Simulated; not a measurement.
# What a trial cell of Te2P relaxes into

All numbers below come from DFT PBE, scalar-relativistic, plane waves, PAW. Cutoff 420 eV, Γ-centred k mesh, Gaussian smearing, no spin polarisation in the final step.

Te2P was placed on the anti-fluorite structure type (Fm-3m, No. 225), with P in place of Ca, Te in place of F, at a guessed volume.

```
CELL_PARAMETERS angstrom
0.00000 3.43799 3.43799
3.43799 0.00000 3.43799
3.43799 3.43799 0.00000
ATOMIC_POSITIONS crystal
Te 0.25000 0.25000 0.25000
Te 0.75000 0.75000 0.75000
P 0.00000 0.00000 0.00000
```

Cell and atoms relax at zero pressure; the relaxation can't lower the symmetry of the start.

Energies over the elements count from the elements' standard structures at the same level, with no empirical corrections.

(1) Which crystal results?

(2) What are its volume, energy, density and gap?

## Answers

(1) It keeps Fm-3m (No. 225). The result has the fluorite structure. Conventional cell: a = 6.910 Å. Te is coordinated by 4 P at 2.99 Å and 6 Te at 3.46 Å; P is coordinated by 8 Te at 2.99 Å.

```cif
data_structure
_symmetry_space_group_name_H-M 'Fm-3m'
_symmetry_Int_Tables_number 225
_cell_length_a 6.9104
_cell_length_b 6.9104
_cell_length_c 6.9104
_cell_angle_alpha 90.000
_cell_angle_beta 90.000
_cell_angle_gamma 90.000
_cell_volume 330.00
loop_
_atom_site_label
_atom_site_type_symbol
_atom_site_symmetry_multiplicity
_atom_site_Wyckoff_symbol
_atom_site_fract_x
_atom_site_fract_y
_atom_site_fract_z
_atom_site_occupancy
Te1 Te 8 c 0.25000 0.75000 0.75000 1
P1 P 4 a 0.00000 0.00000 0.00000 1
```

(2) The volume per atom is 27.50 Å³. The density is 5.76 g/cm³ and the energy over the elements is 0.54 eV/atom. The gap on the 10×10×10 mesh is 0 eV (a metal).

The final run used a 10×10×10 mesh on its 3-atom cell and 0.10 eV smearing. For metals, differences of a few meV/atom aren't resolved. Spin–orbit coupling is left out. Symmetry constrained the relaxation, so the result can be a saddle point.

Time and hardware: 4 timed runs behind this (inputs of 3 to 4 atoms) needed 1.2 to 20 s of wall time each, on one thread (processor not recorded). For example: PBE single point, 1.2 s; PBE cell relaxation, 20 s. Each time covers all that its run computed. The program was a development build.
